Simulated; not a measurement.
## HfC in the NiAs-type structure

Method: PBE, scalar-relativistic; no spin polarisation; PAW, 420 eV, Γ-centred 12×12×6 mesh, 0.05 eV Gaussian smearing; PAW files: the program's generated set soft_2.

```
Hf C
1.0
     3.26579    0.00000    0.00000
    -1.63290    2.82826    0.00000
     0.00000    0.00000    5.76631
Hf C
2 2
Cartesian
  0.0000 0.0000 0.0000
  0.0000 0.0000 2.8832
  0.0000 1.8855 1.4416
  1.6329 0.9428 4.3247
```

The start was a prototype's sites filled with these elements, not a measured cell.

The geometry was relaxed with PBE and stays fixed; the gap of the first row includes a band path, the others are on their meshes. A negative pressure means that the level wants a smaller cell.

```
 level           k-mesh  gap (eV)  P (GPa)  f electrons (Löwdin)  rough cost (core-min)
   PBE          12×12×6     metal      0.0                 13.99                      –
PBEsol          12×12×6     metal     -6.0                 13.99                   0.13
   LDA          12×12×6     metal    -10.9                 13.99                   0.12
r²SCAN  12×12×6, 500 eV     metal     -1.9                 13.99                    0.4
```

**Question.** Give the gap and the pressure for PBE with spin–orbit coupling (12×12×6).

**Answer.** Gap zero (metallic), pressure -0.5 GPa; cost of the order of 70 core-seconds.

**Why the levels differ.**

To first order a pressure P at this geometry moves the equilibrium volume by ΔV/V ≈ P/B0, with B0 = 209 GPa from PBE's equation of state: r²SCAN −1.90/208.7 = −0.9 %, about 13.2 Å³/atom; PBEsol −5.99/208.7 = −2.9 %, about 12.9 Å³/atom; LDA −10.88/208.7 = −5.2 %, about 12.6 Å³/atom (from 13.32). These are estimates, not relaxations.

The pressures rise from LDA over PBEsol to PBE. The gradient terms favour an uneven density and so weaken the binding; PBEsol's are smaller than PBE's, and LDA has none.

Pressures are a third of the stress tensor's trace; costs are rough, on shared cores (Arm Neoverse V2).
